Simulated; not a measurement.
## Structure search for Ga7As

Level of theory: DFT PBE, scalar-relativistic, plane waves, PAW. Settings: cutoff 420 eV, Γ-centred meshes spaced at most about 0.3 Å⁻¹, and about 0.25 Å⁻¹ or finer for metals (2π included), Gaussian smearing. No spin polarisation.

Energies over the elements count from the elements' standard structures at the same level, with no fitted energy shifts.

All energies are static (0 K, no zero-point motion). The comparison covers the computed candidates alone. The k mesh leaves some 4 meV/atom of noise in the energy of each metallic cell. The reference form of As is held partly by dispersion forces, which this level lacks.

Invented guesses were relaxed alike, and ends that match in structure were merged. ΔE counts from the first row. Coordination counts Ga atoms around As (those within 1.25 times the shortest such distance or 1.15 times the sum of covalent radii, 1.27 where that leaves under three; a plus sign parts nearer from farther groups; the shortest distance is added where it exceeds 1.18 times the sum of covalent radii). The ends were matched against large subsets of the Crystallography Open Database and the Materials Project, so a missing match doesn't prove that a structure is unreported.

```csv
#,reached from,type and space group,atoms,Å³/atom,coordination,ΔE (meV/atom),gap on mesh (eV),in databases
1,Mg7Sc type (Fm-3m),Fm-3m (No. 225),8,19.2,As 12 from 3.0 Å,0,0.00,no match
2,Mg7Ga type (P-6m2),P-6m2 (No. 187),8,19.2,As 12 from 3.0 Å,13,0.00,no match
3,random cell,R-3m (No. 166),8,19.7,As 6+6,14,0.00,no match
4,Fe7Co type (Im-3m),Im-3m (No. 229),8,19.5,As 8+6 from 2.9 Å,24,0.00,no match
5,random cell,P6/mmm (No. 191),8,19.5,As 2+12,29,0.00,no match
6,random cell,I4/mmm (No. 139),8,19.7,As 2+8,32,0.00,no match
```

The lowest: Space group Fm-3m (No. 225), cubic, a = 8.497 Å. Ga on a site of symmetry m-3m is surrounded by 12 Ga at 3.00 Å; Ga on a site of symmetry mmm has 10 Ga at 3.00 Å and 2 As at 3.00 Å; around As lie 12 Ga at 3.00 Å. Its energy over the elements is +0.04 eV/atom. It can't be a ground state, since the elements alone are lower. An observed structure of this formula, if there is one, may be missing.

```cif
data_structure
_symmetry_space_group_name_H-M 'Fm-3m'
_symmetry_Int_Tables_number 225
_cell_length_a 8.4973
_cell_length_b 8.4973
_cell_length_c 8.4973
_cell_angle_alpha 90.000
_cell_angle_beta 90.000
_cell_angle_gamma 90.000
_cell_volume 613.54
loop_
_atom_site_label
_atom_site_type_symbol
_atom_site_symmetry_multiplicity
_atom_site_Wyckoff_symbol
_atom_site_fract_x
_atom_site_fract_y
_atom_site_fract_z
_atom_site_occupancy
Ga1 Ga 4 b 0.50000 0.00000 0.00000 1
Ga2 Ga 24 d 0.25000 0.25000 0.00000 1
As1 As 4 a 0.00000 0.00000 0.00000 1
```

The second: Space group P-6m2 (No. 187), hexagonal, a = 5.924 Å, c = 5.057 Å. Ga on a site of symmetry mm2 is surrounded by 10 Ga at 2.95–3.06 Å and 2 As at 2.96 Å; Ga on a second site of symmetry mm2 is surrounded by 10 Ga at 2.93–3.06 Å and 2 As at 3.04 Å; Ga on a site of symmetry -6m2 has 12 Ga at 2.96–3.05 Å; As is surrounded by 12 Ga at 2.96–3.04 Å. Counting Ga atoms around As, the first and the second both have As 12 from 3.0 Å. Cells relaxed within their symmetry can be saddle points. Some types were kept out of the candidates beforehand, so the set may lack a known form.
